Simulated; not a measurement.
## ZnCd₃S₄: phonons across the zone

Computed with DFT PBE, scalar-relativistic, plane waves, PAW. Cutoff 420 eV, 8×8×4 k-points (Γ-centred), fixed occupations. No spin polarisation. Phonons by linear response, acoustic sum rule imposed.

The cell, relaxed at this level:
```
Zn Cd S
1.0
     4.08715    0.00000    0.00000
     0.00000    4.08715    0.00000
     0.00000    0.00000   11.70688
Zn Cd S
1 3 4
Direct
  0.00000 0.00000 0.00000
  0.50000 0.50000 0.23829
  0.00000 0.00000 0.50000
  0.50000 0.50000 0.76171
  0.50000 0.00000 0.36915
  0.00000 0.50000 0.63085
  0.50000 0.00000 0.89304
  0.00000 0.50000 0.10696
```

The structure comes from a generated guess, relaxed at this level; another structure or a mixture of phases may lie lower. The q mesh is coarse, so values between its points are rough.

Force constants from linear response on a 2×2×1 q mesh.

Problem. Is the structure dynamically stable on the q mesh?

Solution. Yes, on this mesh: no mode is imaginary. Between the mesh points the interpolation dips to 16i cm⁻¹.

Problem. Give the frequencies (cm⁻¹) at the zone-boundary points of high symmetry (interpolated where a point lies off the q mesh).

Solution.
```json
{"point": "X", "q": "0.000 0.500 0.000", "frequencies": "40 42 46 49 50 70 73 78 122 124 145 158 234 235 239 245 246 246 262 264 282 285 289 294"}
{"point": "M", "q": "0.500 0.500 0.000", "frequencies": "55 57 59 59 64 81 81 90 134 134 167 167 252 262 263 264 264 267 267 268 276 277 277 293"}
{"point": "Z", "q": "0.000 0.000 0.500", "frequencies": "29 29 33 33 53 53 55 59 70 70 136 152 227 227 230 230 253 253 262 262 283 285 290 291"}
{"point": "R", "q": "0.000 0.500 0.500", "frequencies": "40 43 50 54 56 64 70 70 125 127 144 157 234 235 242 246 246 250 256 258 286 287 287 294"}
{"point": "A", "q": "0.500 0.500 0.500", "frequencies": "57 59 60 63 63 76 76 90 136 136 166 166 250 263 264 264 267 267 267 267 273 278 279 292"}
```

Time and hardware: a run of the PBE phonon calculation behind this took 32 min on 4 threads of Arm Neoverse V2, with a peak memory of 5.4 GiB. The command was `dft run input.yaml --threads 4 --pin off --max-ram 8192MiB --backend cpu --events-out ev --progress --plain --runs-dir out`. The host was shared, and the program was a development build.
